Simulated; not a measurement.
Method: DFT PBE, scalar-relativistic, plane waves, PAW. All cells share a 420 eV cutoff and Γ-centred k meshes spaced at most about 0.3 Å⁻¹ (about 0.25 or finer for metals, 2π included). No spin polarisation in the final relaxations.

Each of these unrelaxed guesses is relaxed in cell and atoms within its symmetry. A guess keeps its type if space group and coordination stay and the shape of the cell changes little (axis ratios within about 15 %, angles within 6°); the volume may change.

1. LaY3O6

```
La Y O
1.0
     3.87229    0.00000    0.00000
    -1.93614    3.35350    0.00000
     0.00000    0.00000   12.06025
La Y O
1 3 6
Direct
  0.66667 0.33333 0.37500
  0.33333 0.66667 0.12500
  0.33333 0.66667 0.62500
  0.66667 0.33333 0.87500
  0.25000 0.25000 0.00000
  0.25000 0.25000 0.50000
  0.75000 0.00000 0.00000
  0.75000 0.00000 0.50000
  0.00000 0.75000 0.00000
  0.00000 0.75000 0.50000
```

2. Hf5Te

```
Hf Te
1.0
     5.88471    0.00000    0.00000
    -2.94236    5.09631    0.00000
     0.00000    0.00000    4.65104
Hf Te
5 1
Cartesian
  2.9424 0.0000 2.3255
  1.4712 2.5482 2.3255
  -1.4712 2.5482 2.3255
  0.0000 3.3975 0.0000
  2.9424 1.6988 0.0000
  0.0000 0.0000 0.0000
```

Q: Which guesses survive the relaxation?

A: Guess 2 keeps its type.

| guess | kept | start group | end group | V start (Å³/atom) | V end | b/a and c/a, end over start | nearest neighbours start | nearest neighbours end |
| --- | --- | --- | --- | --- | --- | --- | --- | --- |
| 1 | no | P3 | P-6m2 | 15.7 | 19.8 | - | La 3, O 2, Y 3 | La 6, O 4, Y 6 |
| 2 | yes | P6/mmm | P6/mmm | 23.2 | 25.3 | 1.00, 1.04 | Hf 6/8, Te 18 | Hf 6/8, Te 18 |

Neighbours count within 15 % of an atom's shortest distance; end groups are read at 0.02 Å (0.05 Å in metals).

These runs have no spin–orbit coupling, which can matter for Hf and Te. A magnetic state wasn't ruled out in cells without spin, among them Hf5Te P6/mmm. Cells relaxed within their symmetry can be saddle points.

In counts of neighbours, a slash parts the counts of unlike sites.

Time and hardware: of two of the runs behind this (PBE cell relaxation; inputs of 6 to 10 atoms), the shorter needed 34 s of wall time and the longer 4.9 min, on 1 to 4 threads of Intel Xeon at 2.7 GHz. Launch command of the longer: `dft run input.yaml --threads 1 --pin off --max-ram 2560MiB --backend cpu --events-out ev --progress --plain --runs-dir out`. The hosts were shared, and the program was a development build.
